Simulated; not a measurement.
**Na2S: the band gap up the ladder of functionals**

The task here is to estimate one member of a computed series from the others.

Code: an electronic-structure code. PAW datasets, plane waves. (Simulation; spin polarisation is off.)

## Starting point

The cell was relaxed beforehand with r2SCAN.

It is cubic, Fm-3m (No. 225); a = 6.511 Å in the conventional setting, 23.00 Å³ an atom. Near S stand 8 Na at 2.82 Å; near Na stand 4 S at 2.82 Å.

As a file:

```
S Na
1.0
     0.00000    3.25543    3.25543
     3.25543    0.00000    3.25543
     3.25543    3.25543    0.00000
S Na
1 2
Direct
  0.00000 0.00000 0.00000
  0.25000 0.25000 0.25000
  0.75000 0.75000 0.75000
```

The first run:

File input.yaml:

```yaml
crystal:
  lattice:
    - [0.0, 3.2554324706, 3.2554324706]
    - [3.2554324706, 0.0, 3.2554324706]
    - [3.2554324706, 3.2554324706, 0.0]
  atoms:
    - { symbol: S, position: [0.0, 0.0, 0.0] }
    - { symbol: Na, position: [0.25, 0.25, 0.25] }
    - { symbol: Na, position: [0.75, 0.75, 0.75] }
kpoints:
  mp_grid: { grid: [8, 8, 8] }
  band_path:
    path:
      - [[0.0, 0.0, 0.0], [0.5, 2.87613360679e-17, 0.5], [0.625, 0.25, 0.625]]
      - [[0.375, 0.375, 0.75], [0.0, 0.0, 0.0], [0.5, 0.5, 0.5], [0.5, 0.25, 0.75], [0.5, 2.87613360679e-17, 0.5]]
    npoints: 10
hamiltonian:
  xc: pbe
scf:
  occupations: { method: fermi_dirac, width: 0.02 }
  n_extra_bands: 4
output:
  forces: true
  stress: true
  eigenvalues: true
```

Started as:

```sh
dft run input.yaml --threads 2 --pin off --max-ram 2211MiB --backend cpu --events-out ev --progress --plain --runs-dir out
```

Among the steps run: PBE bands along the symmetry lines; r2SCAN; HSE06 at the same geometry; One-shot GW from PBE; PBE0.

One of the session's tables, all rows but one given; the rest of the session is left out.

| level | gap (eV) |
| --- | --- |
| PBE | 2.53 |
| r2SCAN | 3.09 |
| HSE06 | ? |
| G0W0@PBE (205 empty bands) | 4.11 |
| PBE0 | 4.20 |

Estimate the missing values for HSE06.

The run gave: gap (eV): 3.53. In the column «gap (eV)» it lies between r2SCAN (3.09) and G0W0@PBE (205 empty bands) (4.11).

Meshes: PBE 8×8×8, r2SCAN 8×8×8, HSE06 6×6×6, PBE0 6×6×6

In words: The gap runs from 2.53 eV (PBE) to 4.20 eV (PBE0). PBE reaches 62 % of the G0W0@PBE value, and r2SCAN 75 %. PBE0 lies 0.67 eV above HSE06, which differs from it by screening the long-range exchange. No extrapolation in bands, cutoff or mesh was made for G0W0.

Caveats from the session: Warnings in the runs' records: stress exchange threshold loose, stress scf threshold loose.

Run times: 5 timed runs behind this (inputs of 3 atoms) needed 1.4 to 44 s of wall time each (median 18 s), on 2 threads (processor not recorded). Among them: PBE band structure, 1.4 s; r2SCAN single point, 2.4 s; PBE0 single point, 38 s; HSE06 single point, 44 s. The times give a sense of scale, and aren't a controlled comparison. The program was a development build.
